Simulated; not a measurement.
Relaxing Al₃Se₂

Theory: DFT PBE, scalar-relativistic, plane waves, PAW.

Al₃Se₂ was placed on the anti-tetradymite structure type (R-3m, No. 166), with Se in place of Bi, Al in place of Te, at a guessed volume.

The final relaxation ran on this input, with the default PAW datasets:

```yaml
crystal:
  lattice:
    - [1.8690370098, 1.0790890208, 8.3407017748]
    - [-1.8690370098, 1.0790890208, 8.3407017748]
    - [0.0, -2.1581780415, 8.3407017748]
  atoms:
    - { symbol: Al, position: [0.0, 0.0, 0.0] }
    - { symbol: Al, position: [0.2004476569, 0.2004476569, 0.2004476569] }
    - { symbol: Al, position: [0.7995523431, 0.7995523431, 0.7995523431] }
    - { symbol: Se, position: [0.3982141661, 0.3982141661, 0.3982141661] }
    - { symbol: Se, position: [0.6017858339, 0.6017858339, 0.6017858339] }
basis:
  ecutwfc: 420
kpoints:
  mp_grid: { grid: [12, 12, 12] }
hamiltonian:
  xc: pbe
scf:
  occupations: { method: gaussian, width: 0.1 }
output:
  forces: true
  stress: true
  eigenvalues: true
relax:
  adjacent_minimum: "off"
  f_tol: 0.01
  max_steps: 80
  cell: { stress_tol: 0.05 }
```

Launched as:

```bash
dft run input.yaml --threads 1 --pin off --max-ram 2560MiB --backend cpu --events-out ev --progress --plain --runs-dir out
```

The run took 2.3 min on 1 thread of Arm Neoverse V2, on a shared host, peak memory 0.63 GiB.

End of the output:

```
SCF converged after 6 iterations
Free energy (F): -12552.046492 eV
Harris-Foulkes:  -12552.046492 eV  (|F-HF|=1.27e-11)
Internal energy: -12552.038981 eV  (E = F + TS)
E sigma→0 (E₀):  -12552.042736 eV
Entropy (-TS):   -0.007511 eV (-1.502 meV/atom)
Fermi energy:    8.594981 eV
--- Per-component energies (eV) ---
  E_band       = -750.457386
  E_kinetic    = 301.107001
  E_local      = -5750.493818  (includes V_loc(G=0)·N_el)
  E_nonlocal   = -1158.537668
  E_hartree    = 2856.376124
  E_xc         = -326.131075
  E_vxc        = -281.394377  (∫ρ·V_xc dr)
  E_paw        = -5224.753608  (= ΣΔE_a)
  E_vpaw       = 426.110370  (= ΣTr[D̂ρ^β])
  E_aug_tail   = -0.001176  (compensation charges beyond the density's cutoff)
  E_ewald      = -3249.604761
  E_smearing   = -0.007511  (= −TS)
  E_closure    = 0.000000  (closes the sum)
  Σ components = -12552.046492   (vs F -12552.046492, Δ=0.00e0)
--- Forces (eV/Å), atoms counted from 1 ---
  atom   1  Al     0.00000000     0.00000000     0.00000000
  atom   2  Al     0.00000000     0.00000000    -0.00010736
  atom   3  Al     0.00000000     0.00000000     0.00010736
  atom   4  Se     0.00000000     0.00000000     0.00137343
  atom   5  Se     0.00000000     0.00000000    -0.00137343
  max |Σ_I F_I| component: 2.89e-18 eV/Å
--- Stress (GPa, compression-positive) ---
       -0.012972       0.000000       0.000000
        0.000000      -0.012972       0.000000
        0.000000       0.000000      -0.010127
  P = ⅓ Tr σ = -0.0120 GPa (-0.120 kbar)
--- Relaxed structure (5 steps of the walk, 5 accepted, 1 SCFs on fresh bases) ---
  F+E_penalty+E_count = -12552.04649178 eV   max|allowed force component| = 1.373e-3 eV/Å   (the final SCF, on the basis selected at the relaxed cell)
  cell:  # Å, volume = 101.3664 Å³
    - [1.871027, 1.080238, 8.358792]
    - [-1.871027, 1.080238, 8.358792]
    - [0.000000, -2.160475, 8.358792]
  atoms:
    - { symbol: Al, position: [0.000000, 0.000000, 0.000000] }
    - { symbol: Al, position: [0.201120, 0.201120, 0.201120] }
    - { symbol: Al, position: [0.798880, 0.798880, 0.798880] }
    - { symbol: Se, position: [0.399285, 0.399285, 0.399285] }
    - { symbol: Se, position: [0.600715, 0.600715, 0.600715] }
```

Absolute energies hang on the potentials; compare differences alone.

The result has space group R-3m (No. 166). Al on Wyckoff site a (1 atom of the primitive cell) is coordinated by 6 Se at 2.72 Å; Al on Wyckoff site c (2 atoms of the primitive cell) has 3 Se at 2.73 Å and 3 Al at 2.77 Å; Se has 6 Al at 2.72–2.73 Å.

Against the elements it lies at -0.27 eV/atom. Formation energies are uncorrected and refer to the elements' standard structures at the same level.

For metals, differences of a few meV/atom aren't resolved.

Symmetry constrained the relaxation, so the result can be a saddle point.